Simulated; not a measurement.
**Mg started in the widest void in rutile SiO2, 73 atoms, charge +2**

All numbers come from an electronic-structure code (PAW, plane waves, no spin–orbit coupling) at the single k point (¼, ¼, ¼) without its symmetry partners. The atoms were relaxed with PBEsol in a fixed cell; other functionals are single points on those atoms unless said otherwise. The valence top and gap of the host come from its small cell on a dense mesh, with the band extrema sought between the mesh points, lined up by the mean potential, PBEsol gap 5.35 eV, HSE06 gap 7.50 eV. The charge correction uses an assumed dielectric constant of 11.

Cell: a = 8.389 Å, b = 8.389 Å, c = 8.036 Å, α = 90.00°, β = 90.00°, γ = 90.00°.

Nearest atoms after relaxation, from the placed atom (for vacancies from the middle of the vacant sites): O at 1.79 Å, O at 1.79 Å, O at 1.97 Å, O at 1.97 Å, O at 1.97 Å, O at 1.97 Å, Si at 2.38 Å, Si at 2.38 Å.

Chemical potentials μ are those of reference phases of the elements at zero temperature by the same functional (the usual solids, diamond for C, grey Sn, and the molecules H2, N2, O2, F2, Cl2, Br2 and S8).

| functional | E(defect) − E(host) − Σ nμ + q·E_VBM (eV) | monopole (eV) | alignment (eV) | formation energy at E_F = VBM (eV) | moment (μB) | wall time, shared host |
| --- | --- | --- | --- | --- | --- | --- |
| PBEsol | -1.59 | 0.90 | 0.04 | -0.65 | 0 (no spin) | 40 s on 7 threads of Neoverse-V2 (relaxation) |

Task: Estimate the formation energy and moment that HSE06 gives on these atoms.

Result: -3.15 eV at E_F = VBM (-4.10 eV before the monopole term 0.90 eV and the alignment 0.05 eV), moment 0 (no spin).

HSE06 one-electron levels near the gap (the ten most localised at most), from the host's valence top, not corrected for the charge's images:

| level (eV) | spin | filling | atoms sharing it | element of the atom with most weight |
| --- | --- | --- | --- | --- |
| -0.05 | both | 2.00 | 42.5 | spread |

All elements are taken at their own reference at once; growth conditions shift these energies, within the limits that competing phases set.

One k point and a cell of this size can leave errors of several tenths of an eV in such numbers.
